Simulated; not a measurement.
All numbers below come from DFT PBE, scalar-relativistic, plane waves, PAW. All cells share a 420 eV cutoff and Γ-centred k meshes spaced at most about 0.3 Å⁻¹ (about 0.25 or finer for metals, 2π included). No spin polarisation.

These are static total energies at zero pressure.

Two forms of InGaPb3 were relaxed alike.

A.

```
In Ga Pb
1.0
     5.57993    0.00000    0.00000
     0.00000    5.57993    0.00000
     0.00000    0.00000    5.57993
In Ga Pb
1 1 3
Direct
  0.50000 0.50000 0.50000
  0.00000 0.00000 0.00000
  0.00000 0.00000 0.50000
  0.50000 0.00000 0.00000
  0.00000 0.50000 0.00000
```

B.

```
In Ga Pb
1.0
     5.83909    0.00000    0.00000
     0.00000    5.83909    0.00000
     0.00000    0.00000    5.83909
In Ga Pb
1 1 3
Direct
  0.50000 0.50000 0.50000
  0.00000 0.00000 0.00000
  0.00000 0.50000 0.50000
  0.50000 0.00000 0.50000
  0.50000 0.50000 0.00000
```

Question: Which placement of the atoms is lower in energy, and by how much?

Answer: A is lower, by 234 meV/atom. The two share one framework of sites and differ in which element sits where. A has the antiperovskite type, space group Pm-3m (No. 221), 34.7 Å³/atom and no gap on its mesh; B has the antiperovskite type, space group Pm-3m (No. 221), 39.8 Å³/atom and no gap. Counting all near atoms (those within 1.25 times the shortest distance at each site; a plus sign parts nearer from farther groups), A has In 12+8, Ga 6, Pb 2 and B has In 6, Ga 12+8, Pb 2. The denser one is the lower, and pressure would at first widen the difference. Even the lower one lies +0.34 eV/atom against the reference forms of the elements (uncorrected), so neither is stable at this level. Both come from invented guesses. The lowest form computed isn't among them: it has space group R3m (No. 160), 33.8 Å³/atom and lies 106 meV/atom below the best shown.

Spin–orbit coupling, which can matter for Pb, is left out. Cells relaxed within their symmetry can be saddle points.
